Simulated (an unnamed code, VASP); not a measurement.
**One calculation of Hf2C, two programs**

The input INCAR:

```
  PREC = Accurate
  ENCUT = 600
  EDIFF = 1E-6
  ISMEAR = 0
  SIGMA = 0.1
  LREAL = F
  LASPH = T
  NELM = 60
  ALGO = Normal
  ISIF = 3
  LWAVE = F
  LCHARG = F
  GGA = PE
  IBRION = 2
  NSW = 90
  EDIFFG = -0.04
```

KPOINTS

```
Automatic mesh
0
Gamma
  6 6 6
```

The input POSCAR:

```
Hf2C
1.0
    0.0000000000      3.0724733600      3.0724733600
    3.0724733600      0.0000000000      3.0724733600
    3.0724733600      3.0724733600      0.0000000000
Hf C
2 1
Direct
    0.2500000000      0.2500000000      0.2500000000
    0.7500000000      0.7500000000      0.7500000000
    0.0000000000      0.0000000000      0.0000000000
```

Input for the unnamed code:

```yaml
crystal:
  lattice:
    - [0.0, 3.07247336, 3.07247336]
    - [3.07247336, 0.0, 3.07247336]
    - [3.07247336, 3.07247336, 0.0]
  atoms:
    - { symbol: Hf, position: [0.25, 0.25, 0.25] }
    - { symbol: Hf, position: [0.75, 0.75, 0.75] }
    - { symbol: C, position: [0.0, 0.0, 0.0] }
basis:
  ecutwfc: 420
kpoints:
  mp_grid: { grid: [6, 6, 6] }
hamiltonian:
  xc: pbe
scf:
  occupations: { method: gaussian, width: 0.1 }
  lower_state_search: "off"
output:
  forces: true
  stress: true
  eigenvalues: true
relax:
  adjacent_minimum: "off"
  f_tol: 0.04
  max_steps: 70
  cell: { stress_tol: 0.4 }
```

Change from the starting cell: species swapped into the Al2Pd type (Fm-3m, No. 225).

Alike in both runs: task relaxation of cell and atoms; functional PBE; k mesh 6 × 6 × 6; occupations gaussian, width 0.1 eV; no spin polarisation.

|  | VASP | unnamed code |
| --- | --- | --- |
| version | VASP 6.6.1 | unnamed code |
| potentials or method | VASP PAW PBE potentials, release 64 (Hf_pv, C) | scalar-relativistic, plane waves, PAW |
| plane-wave cutoff (eV) | 600 | 420 |
| valence electrons in the cell | 24 | 56 |

```csv
,VASP,unnamed code,unnamed code less VASP
"gap on the k mesh at the Fermi level, each at its own relaxed structure (eV)",none,none,-
relaxed volume (Å³/atom),15.48,15.53,+0.050
relaxed cell length with the largest relative difference (Å),4.035,4.039,+0.0043
energy change over the relaxation (meV/atom),-333,-318,+15.1
```

A gap of «none» marks a metal or a gap that the smearing closes. The two sets of potentials don't hold the same shells in valence.

Caveats: the volume moved by over 15 % (VASP). The runs have no spin-orbit coupling, so splittings on Hf are missing.

Run times:

|  | unnamed code | VASP |
| --- | --- | --- |
| wall time | 20 s | not given |
| run on | 1 thread | 1 core |
| processor | Intel Xeon at 2.5 GHz (Skylake/Cascade Lake) | Intel Xeon 6975P-C (Granite Rapids) |
| launch command | `dft run input.yaml --threads 1 --pin off --max-ram 2560MiB --backend cpu --events-out ev --progress --plain --runs-dir out` | `mpirun -np 1 vasp_std > vasp.out` |

Each time is that of a single run on a shared host, so it is rough. The unnamed code's time covers its whole relaxation, of 6 steps. The unnamed code was a development build.
